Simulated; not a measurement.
Fluorite MgF2 was relaxed with 5 functionals, cell and atoms free, the symmetry of the start kept (meshes: PBE 10×10×10, r2SCAN 8×8×8, PBEsol 8×8×8, LDA 8×8×8, HSE06 6×6×6). No spin polarisation and no zero-point or thermal motion; the cell was built from a prototype and may be hypothetical.

The r2SCAN result:
```
Mg F
1.0
     0.00000    2.46134    2.46134
     2.46134    0.00000    2.46134
     2.46134    2.46134    0.00000
Mg F
1 2
Direct
  0.00000 0.00000 0.00000
  0.25000 0.25000 0.25000
  0.75000 0.75000 0.75000
```

Space group Fm-3m (No. 225), cubic; conventional cell a = 4.923 Å, 9.94 Å³ an atom. Mg has 8 F at 2.13 Å; F has 4 Mg at 2.13 Å.

Question: What lattice does PBE give?

Answer: a = 4.999 Å; the volume differs by +4.7 % from r2SCAN's. Around Mg lie 8 F at 2.16 Å; around F lie 4 Mg at 2.16 Å.

Question: How does the cell change with PBEsol?

Answer: a = 4.937 Å; the volume differs by +0.9 % from r2SCAN's. Around Mg lie 8 F at 2.14 Å; around F lie 4 Mg at 2.14 Å.

Question: Held at the r2SCAN cell, what mean stress do LDA and PBE find, and does its sign point to their own minimum?

Answer: Yes. LDA -4.85 GPa, and its relaxed volume is -4.0 % from r2SCAN's; PBE +5.30 GPa, and its relaxed volume is +4.7 % from r2SCAN's. Compression counts positive, so a positive stress asks for a larger cell.

Wall times with 3 atoms in the input: LDA single point, 0.92 s; PBE band structure, 1.1 s; LDA relaxation, 3.2 s; PBEsol relaxation, 3.5 s; r2SCAN relaxation, 7.6 s; PBE relaxation, 7.8 s; HSE06 relaxation, 45 s. They ran on 2 threads of Arm Neoverse V1. Each time covers all that its run computed. The hosts were shared with other jobs. The program was a development build.
